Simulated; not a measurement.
Theory: DFT PBE, scalar-relativistic, plane waves, PAW. Several structures of Sc₃Ta were relaxed, and the powder pattern of one of them was computed from 10° to 70° in 2θ (λ = 1.5406 Å; lines under 1 % are left out).

Cu Kα1 powder pattern (kinematic, no thermal factors).
2θ (°) (relative intensity): 16.03 (27), 23.93 (52), 27.95 (26), 32.38 (24), 35.75 (25), 37.12 (100), 39.40 (6), 43.29 (3), 45.98 (15), 47.09 (23), 49.00 (15), 49.44 (6), 57.35 (3), 57.51 (6), 57.75 (18), 60.35 (2), 62.50 (6), 63.41 (9), 65.13 (18), 67.78 (3), 69.81 (20)

Task: Which structure gives it?
A.

Space group P6/mmm (No. 191). a = 5.069 Å, b = 5.069 Å, c = 5.144 Å, α = 90.00°, β = 90.00°, γ = 120.00°
| atom | site | symmetry | x | y | z |
| --- | --- | --- | --- | --- | --- |
| Sc | 1a | 6/mmm | 0.0000 | 0.0000 | 0.0000 |
| Sc | 2d | -6m2 | 0.3333 | 0.6667 | 0.5000 |
| Ta | 1b | 6/mmm | 0.0000 | 0.0000 | 0.5000 |

B.

Space group Pm-3m (No. 221). a = 4.444 Å, b = 4.444 Å, c = 4.444 Å, α = 90.00°, β = 90.00°, γ = 90.00°
```json
{"atom": "Sc", "site": "3d", "symmetry": "4/mm.m", "x": "0.5000", "y": "0.0000", "z": "0.0000"}
{"atom": "Ta", "site": "1b", "symmetry": "m-3m", "x": "0.5000", "y": "0.5000", "z": "0.5000"}
```

C.

Space group P6_3/mmc (No. 194). a = 6.381 Å, b = 6.381 Å, c = 5.019 Å, α = 90.00°, β = 90.00°, γ = 120.00°
```csv
atom,site,symmetry,x,y,z
Sc,6h,mm2,0.3453,0.1726,0.7500
Ta,2d,-6m2,0.6667,0.3333,0.2500
```

Result: C. Its strongest line, at 2θ = 37.12°, has d = λ/(2 sin θ) = 2.420 Å and is the (2 0 1) reflection of the conventional P6_3/mmc cell with a = 6.381 Å, c = 5.019 Å. The others have their strongest lines at 20.2° (A); 34.9° (B).

The cells needn't be stable.
